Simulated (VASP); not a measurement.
# ZrH (R-3m) in VASP: further runs

Runs on ZrH. Level: PBE. Tasks: relaxation of cell and atoms.

All numbers are computed with VASP 6.6.1; they aren't measurements. Logs are shortened: lines on timing, memory, paths and dates and some standing lists are left out, and cuts for length are marked.

**1. The crystal as given**

Symmetry: R-3m, No. 166, trigonal system. The conventional cell has a = 3.470 Å, b = 3.470 Å, c = 6.944 Å, α = 90.00°, β = 90.00°, γ = 120.00°. Zr (site symmetry -3m) is surrounded by 6 H at 2.31 Å. H (site symmetry -3m) has 6 Zr at 2.31 Å as nearest neighbours.

The cell was built by a generator and needn't be a form met in nature.

**2. Relaxation of cell and atoms, PBE**

The input, INCAR:

```
SYSTEM = ZrH
  PREC = Normal
  ENCUT = 520
  EDIFF = 1E-4
  ISMEAR = 0
  SIGMA = 0.15
  LREAL = .False.
  LASPH = .True.
  NELM = 60
  ALGO = Fast
  ISIF = 3
  LWAVE = .False.
  LCHARG = .False.
  GGA = PE
  IBRION = 2
  NSW = 24
  EDIFFG = -0.08
```

The input, KPOINTS:

```
Automatic mesh
0
Gamma
  7 7 7
  0 0 0
```

The input, POSCAR:

```
ZrH
1.0
    1.7349086000      1.0016499500      2.3147775400
   -1.7349086000      1.0016499500      2.3147775400
    0.0000000000     -2.0032999000      2.3147775400
Zr H
1 1
Direct
    0.5000000000      0.5000000000      0.5000000000
    0.0000000000      0.0000000000      0.0000000000
```

Potentials or basis: VASP PAW PBE potentials, release 64 (Zr_sv, H).

Launch:

```console
$ cat potpaw_PBE.64/Zr_sv/POTCAR potpaw_PBE.64/H/POTCAR > POTCAR
$ mpirun -np 1 vasp_std > vasp.out
```

OUTCAR:

```text
SYSTEM = ZrH
   PREC = Normal
   ENCUT = 520
   EDIFF = 1E-4
   ISMEAR = 0
   LREAL = .False.
   LASPH = .True.
   NELM = 60
   ISIF = 3
   GGA = PE
   IBRION = 2
   NSW = 24
   EDIFFG = -0.08

 ion  position               nearest neighbor table
   1  0.500  0.500  0.500-   2 2.31   2 2.31   2 2.31   2 2.31   2 2.31   2 2.31
   2  0.000  0.000  0.000-   1 2.31   1 2.31   1 2.31   1 2.31   1 2.31   1 2.31

  LATTYP: Found a trigonal (rhomboedric) cell.
 ALAT       =     3.0612751508
 COS(alpha) =     0.3576400360

  Lattice vectors:

 A1 = (   1.7349086000,   1.0016499500,   2.3147775400)
 A2 = (  -1.7349086000,   1.0016499500,   2.3147775400)
 A3 = (   0.0000000000,  -2.0032999000,   2.3147775400)

Analysis of symmetry for initial positions (statically):
=====================================================================
 Subroutine PRICEL returns:
 Original cell was already a primitive cell.

 Routine SETGRP: Setting up the symmetry group for a
 trigonal (rhombohedral) supercell.

 Subroutine GETGRP returns: Found 12 space group operations
 (whereof 12 operations were pure point group operations)
 out of a pool of 12 trial point group operations.

The static configuration has the point symmetry D_3d.

Analysis of symmetry for dynamics (positions and initial velocities):
=====================================================================
 Subroutine PRICEL returns:
 Original cell was already a primitive cell.

 Routine SETGRP: Setting up the symmetry group for a
 trigonal (rhombohedral) supercell.

 Subroutine GETGRP returns: Found 12 space group operations
 (whereof 12 operations were pure point group operations)
 out of a pool of 12 trial point group operations.

The dynamic configuration has the point symmetry D_3d.

 Subroutine INISYM returns: Found 12 space group operations
 (whereof 12 operations are pure point group operations),
 and found     1 'primitive' translations

----------------------------------------------------------------------------------------

                                     Primitive cell

  volume of cell :      24.1353

  direct lattice vectors                    reciprocal lattice vectors
     1.734908600  1.001649950  2.314777540     0.288199620  0.166392128  0.144002319
    -1.734908600  1.001649950  2.314777540    -0.288199620  0.166392128  0.144002319
     0.000000000 -2.003299900  2.314777540     0.000000000 -0.332784256  0.144002319

  length of vectors
     3.061275148  3.061275148  3.061275151     0.362604508  0.362604508  0.362604507

  position of ions in fractional coordinates (direct lattice)
     0.500000000  0.500000000  0.500000000
     0.000000000  0.000000000  0.000000000

  ion indices of the primitive-cell ions
   primitive index   ion index
                 1           1
                 2           2

----------------------------------------------------------------------------------------

 KPOINTS: Automatic mesh

Automatic generation of k-mesh.
 Grid dimensions read from file:
 generate k-points for:    7    7    7

 Generating k-lattice:

  Cartesian coordinates                     Fractional coordinates (reciprocal lattice)
     0.041171374  0.023770304  0.020571760     0.142857143  0.000000000  0.000000000
    -0.041171374  0.023770304  0.020571760     0.000000000  0.142857143  0.000000000
     0.000000000 -0.047540608  0.020571760     0.000000000  0.000000000  0.142857143

  Length of vectors
     0.051800644  0.051800644  0.051800644

  Shift w.r.t. Gamma in fractional coordinates (k-lattice)
     0.000000000  0.000000000  0.000000000

 Subroutine IBZKPT returns following result:
 ===========================================

 Found     44 irreducible k-points:

 Following reciprocal coordinates:
            Coordinates               Weight
  0.000000  0.000000  0.000000      1.000000
  0.142857 -0.000000 -0.000000      6.000000
  0.285714  0.000000 -0.000000      6.000000
  0.428571 -0.000000 -0.000000      6.000000
  0.142857  0.142857 -0.000000      6.000000
  0.285714  0.142857 -0.000000     12.000000
[... 16 lines left out ...]
  0.285714  0.285714  0.142857      6.000000
  0.428571  0.285714  0.142857     12.000000
 [... further k-points ...]
   k-points           NKPTS =     44   k-points in BZ     NKDIM =     44   number of bands    NBANDS=     10
   number of dos      NEDOS =    301   number of ions     NIONS =      2
   total plane-waves  NPLWV =   5832
   dimension x,y,z NGX =    18 NGY =   18 NGZ =   18
   dimension x,y,z NGXF=    36 NGYF=   36 NGZF=   36
   ions per type =               1   1
   NGX,Y,Z   is equivalent  to a cutoff of   9.78,  9.78,  9.78 a.u.
   NGXF,Y,Z  is equivalent  to a cutoff of  19.55, 19.55, 19.55 a.u.
 SYSTEM =  ZrH
   PREC   = normal    normal or accurate (medium, high low for compatibility)
   ISTART =      0    job   : 0-new  1-cont  2-samecut
   ICHARG =      2    charge: 1-file 2-atom 10-const
   ISPIN  =      1    spin polarized calculation?
   LNONCOLLINEAR =      F non collinear calculations
   LSORBIT =      F    spin-orbit coupling
   LASPH  =      T    aspherical Exc in radial PAW
   ENCUT  =  520.0 eV  38.22 Ry    6.18 a.u.   5.69  5.69  5.69*2*pi/ulx,y,z
   NELM   =     60;   NELMIN=  2; NELMDL= -5     # of ELM steps
   EDIFF  = 0.1E-03   stopping-criterion for ELM
   LREAL  =      F    real-space projection
   EDIFFG = -.8E-01   stopping-criterion for IOM
   NSW    =     24    number of steps for IOM
   IBRION =      2    ionic relax: 0-MD 1-quasi-New 2-CG
   NFREE  =      1    steps in history (QN), initial steepest desc. (CG)
   ISIF   =      3    stress and relaxation
   ISYM   =      2    0-nonsym 1-usesym 2-fastsym
   POTIM  = 0.5000    time-step for ionic-motion
   TEBEG  =    0.0;   TEEND  =   0.0 temperature during run
   PSTRESS=    0.0 pullay stress
   NELECT =      13.0000    total number of electrons
   NUPDOWN=      -1.0000    fix difference up-down
   EMIN   =  10.00;   EMAX   =-10.00  energy-range for DOS
   EFERMI =   0.00;   METHOD = LEGACY
   ISMEAR =     0;   SIGMA  =   0.15  broadening in eV -4-tet -1-fermi 0-gaus
   EFERMI_NEDOS =   21; number of points for ismear=-14 and -15
   IALGO  =     68    algorithm
   IMIX   =      4    mixing-type and parameters
     AMIX     =   0.40;   BMIX     =  1.00
     AMIX_MAG =   1.60;   BMIX_MAG =  1.00
  volume/ion in A,a.u.               =      12.07        81.44
  Fermi-wavevector in a.u.,A,eV,Ry     =   1.332002  2.517119 24.139860  1.774230
  Thomas-Fermi vector in A             =   2.460970
   LORBIT       =      0    0 simple, 1 ext, 2 COOP (PROOUT), +10 PAW based schemes
   GGA     = PE    functional components
   LHFCALC =     F    Hartree Fock is set to
   AEXX    =    0.0000 exact exchange contribution
   IVDW    =     0    specifies the selected vdW correction
   LEPSILON=     F    determine dielectric tensor
   LRPA    =     F    only Hartree local field effects (RPA)
 conjugate gradient relaxation of ions
 non-spin polarized calculation
 RMM-DIIS sequential band-by-band and
 Gauss-broadening in eV      SIGMA  =   0.15
  energy-cutoff  :      520.00
  volume of cell :       24.14
 maximum number of plane-waves:       669
   NGX = 11   NGY = 11   NGZ = 11

--------------------------------------- Ionic step        1  -------------------------------------------

 number of electron      12.9999996 magnetization

 Free energy of the ion-electron system (eV)
  ---------------------------------------------------
  ext. energy  EPLUGINS =         0.00000000
  ---------------------------------------------------
  free energy    TOTEN  =       -12.33864790 eV

  energy without entropy =      -12.32398762  energy(sigma->0) =      -12.33131776

------------------------ aborting loop because EDIFF is reached ----------------------------------------

  FORCE on cell =-STRESS in cart. coord.  units (eV):
  Direction    XX          YY          ZZ          XY          YZ          ZX
  --------------------------------------------------------------------------------------
  -------------------------------------------------------------------------------------
  Total       -0.9640768     -0.9640768      1.5521865      0.0000000      0.0000000      0.0000000
  in kB      -63.9984000    -63.9984004    103.0389438      0.0000000      0.0000000      0.0000000
  external PRESSURE =      -8.3192855 kB  Pullay stress =       0.0000000 kB
[... 57 lines left out ...]
  energy  without entropy=      -12.4125538584  energy(sigma->0) =      -12.42244538

--------------------------------------- Ionic step        3  -------------------------------------------

 number of electron      13.0000001 magnetization

 E-fermi :  10.0587     XC(G=0): -11.6954

 val. band max:       10.0374404972   @ k =   0.4286   0.4286   0.2857
 cond. band min:      10.0709538974   @ k =  -0.4286  -0.4286   0.2857
 fundamental gap:      0.0335134002
 Fermi energy:        10.0587031042

 k-point     1 :       0.0000    0.0000    0.0000
  band No.  band energies     occupation
      1     -38.6771      2.00000
      2     -16.2538      2.00000
      3     -16.1591      2.00000
      4     -16.1591      2.00000
      5       1.1598      2.00000
      6      10.4128      0.00084
      7      10.8942      0.00000
      8      10.8942      0.00000
      9      13.1570      0.00000
     10      13.1573      0.00000
[... 404 lines left out ...]
  energy  without entropy=      -12.4839249222  energy(sigma->0) =      -12.49866623

--------------------------------------- Ionic step        6  -------------------------------------------

 number of electron      13.0000003 magnetization

 Free energy of the ion-electron system (eV)
  ---------------------------------------------------
  ext. energy  EPLUGINS =         0.00000000
  ---------------------------------------------------
  free energy    TOTEN  =       -12.53002910 eV

  energy without entropy =      -12.50184470  energy(sigma->0) =      -12.51593690

 E-fermi :   9.4106     XC(G=0): -11.4389

 val. band max:        9.3985297952   @ k =  -0.2857   0.2857   0.2857
 cond. band min:       9.4465686169   @ k =  -0.4286   0.4286   0.4286
 fundamental gap:      0.0480388218
 Fermi energy:         9.4105651267

 k-point     1 :       0.0000    0.0000    0.0000
  band No.  band energies     occupation
      1     -39.4140      2.00000
      2     -17.0237      2.00000
      3     -16.9982      2.00000
      4     -16.9982      2.00000
      5       0.7315      2.00000
      6       9.9556      0.00000
      7      10.1521      0.00000
      8      10.1521      0.00000
      9      12.3305      0.00000
     10      12.3305      0.00000
[... 328 lines left out ...]
  FREE ENERGIE OF THE ION-ELECTRON SYSTEM (eV)
  ---------------------------------------------------
  free  energy   TOTEN  =       -12.5300290972 eV

  energy  without entropy=      -12.5018447040  energy(sigma->0) =      -12.51593690

 reached required accuracy - stopping structural energy minimisation
```

It took 30 s on 1 thread of Intel Xeon Platinum 8375C at 2.90GHz (Ice Lake), shared host; peak memory 0.13 GiB.

Results:

- Free energy: -12.5300 eV
- Relaxed volume: 12.07 Å³/atom
- Relaxed cell: a = 3.259 Å, b = 3.259 Å, c = 3.259 Å, α = 59.36°, β = 59.36°, γ = 59.36°
- Space group after relaxing (to 0.05 Å): R-3m (No. 166)
- Energy gained by relaxing: 95.7 meV/atom
- Ionic steps: 6
- Pressure after relaxing: -0.3 GPa
- Band gap on the k mesh: none (metal or under the smearing width)

Stress tensor (GPa, compression positive):
```
 0.07  0.00  0.00
 0.00  0.07  0.00
 0.00  0.00 -0.91
```

Step by step:
```csv
step,energy change (eV),largest force (eV/Å),pressure (GPa),volume (Å³)
1,0.0000,0.0000,-0.83,24.14
2,-0.0937,0.0000,1.44,23.89
3,-0.1575,0.0000,8.04,22.83
4,-0.1737,0.0000,5.94,23.15
5,-0.1748,0.0000,-4.40,25.09
6,-0.1914,0.0000,-0.26,24.13
```

Final structure:
```
CELL_PARAMETERS angstrom
1.61400 0.93185 2.67401
-1.61400 0.93185 2.67401
0.00000 -1.86369 2.67401
ATOMIC_POSITIONS crystal
Zr 0.50000 0.50000 0.50000
H 0.00000 0.00000 0.00000
```

Caveat: the relaxation stopped at a loose force limit of 0.08 eV/Å, so its end isn't a converged minimum.

**3. Relaxation of cell and atoms, PBE**

This run uses another cell than the first one, of 11.70 Å³/atom, 0.969 times its volume.

INCAR is that of step 2.

The input, KPOINTS:

```
Automatic mesh
0
Gamma
  8 8 8
  0 0 0
```

The input, POSCAR:

```
ZrH
1.0
    0.0000000000      2.2700000000      2.2700000000
    2.2700000000      0.0000000000      2.2700000000
    2.2700000000      2.2700000000      0.0000000000
Zr H
1 1
Direct
    0.0000000000      0.0000000000      0.0000000000
    0.7500000000      0.7500000000      0.7500000000
```

Potentials or basis: VASP PAW PBE potentials, release 64 (Zr_sv, H).

Launch:

```console
$ cat potpaw_PBE.64/Zr_sv/POTCAR potpaw_PBE.64/H/POTCAR > POTCAR
$ mpirun -np 1 vasp_std > vasp.out
```

It took 14 s on 1 thread of Intel Xeon Platinum 8375C at 2.90GHz (Ice Lake), shared host; peak memory 0.12 GiB.

The run converged. Its results:

```
Free energy                            : -12.5784 eV
Relaxed volume                         : 13.44 Å³/atom
Relaxed cell                           : a = 3.363 Å, b = 3.363 Å, c = 3.363 Å, α = 60.00°, β = 60.00°, γ = 60.00°
Space group after relaxing (to 0.05 Å) : F-43m (No. 216)
Energy gained by relaxing              : 101.2 meV/atom
Ionic steps                            : 3
Pressure after relaxing                : -0.4 GPa
Band gap on the k mesh                 : none (metal or under the smearing width)
```

The path:
```tsv
step	energy change (eV)	largest force (eV/Å)	pressure (GPa)	volume (Å³)
1	0.0000	0.0000	20.49	23.39
2	-0.1568	0.0000	-6.46	28.83
3	-0.2024	0.0000	-0.37	26.89
```

Final structure:
```
Zr H
1.0
     0.00000    2.37785    2.37785
     2.37785    0.00000    2.37785
     2.37785    2.37785    0.00000
Zr H
1 1
Direct
  0.00000 0.00000 0.00000
  0.75000 0.75000 0.75000
```

Levels at points of the mesh, in eV from the Fermi level:
```tsv
k point	band 3	band 4	band 5	band 6	band 7	band 8	band 9	band 10
(0.00, 0.00, 0.00)	-26.59	-26.59	-7.88	0.56	0.56	0.56	2.90	3.84
(0.50, 0.00, 0.00)	-26.67	-26.67	-6.07	-0.44	0.56	0.56	4.31	4.31
(0.50, 0.50, 0.00)	-26.81	-26.81	-5.49	-2.67	0.46	4.41	4.63	4.63
```

Caveat: the relaxation stopped at a loose force limit of 0.08 eV/Å, so its end isn't a converged minimum.

**4. Relaxation of cell and atoms, PBE**

This run uses another cell than the first one, of 11.70 Å³/atom, 0.969 times its volume.

INCAR is that of step 3.

KPOINTS is that of step 3.

Changes to POSCAR since step 3:

```diff
@@ -9,2 +9,2 @@
     0.0000000000      0.0000000000      0.0000000000
-    0.7500000000      0.7500000000      0.7500000000
+    0.5000000000      0.5000000000      0.5000000000
```

Launch:

```console
$ cat potpaw_PBE.64/Zr_sv/POTCAR potpaw_PBE.64/H/POTCAR > POTCAR
$ mpirun -np 1 vasp_std > vasp.out
```

Run time: 15 s. Hardware: 1 thread of Intel Xeon Platinum 8375C at 2.90GHz (Ice Lake), shared host; peak memory 0.12 GiB.

It converged, with:

```
Free energy                            : -12.5460 eV
Relaxed volume                         : 12.20 Å³/atom
Relaxed cell                           : a = 3.256 Å, b = 3.256 Å, c = 3.256 Å, α = 60.00°, β = 60.00°, γ = 60.00°
Space group after relaxing (to 0.05 Å) : Fm-3m (No. 225)
Energy gained by relaxing              : 8.6 meV/atom
Ionic steps                            : 3
Pressure after relaxing                : 0.5 GPa
Band gap on the k mesh                 : none (metal or under the smearing width)
```

Step by step:
```
step  energy change (eV)  largest force (eV/Å)  pressure (GPa)  volume (Å³)
   1              0.0000                0.0000            5.81        23.39
   2             -0.0142                0.0000           -1.46        24.86
   3             -0.0172                0.0000            0.52        24.41
```

Final structure:
```yaml
crystal:
  lattice:
    - [0.00000, 2.30225, 2.30225]
    - [2.30225, 0.00000, 2.30225]
    - [2.30225, 2.30225, 0.00000]
  atoms:
    - { symbol: Zr, position: [0.00000, 0.00000, 0.00000] }
    - { symbol: H, position: [0.50000, 0.50000, 0.50000] }
```

Levels at points of the mesh, in eV from the Fermi level:
```csv
k point,band 4,band 5,band 6,band 7,band 8,band 9
"(0.00, 0.00, 0.00)",-26.42,-8.52,0.75,0.75,0.75,2.95
"(0.50, 0.00, 0.00)",-26.53,-4.51,-3.32,0.26,0.26,4.69
"(0.50, 0.50, 0.00)",-26.73,-6.90,-2.26,2.04,4.65,5.29
```

Caveat: the relaxation stopped at a loose force limit of 0.08 eV/Å, so its end isn't a converged minimum.
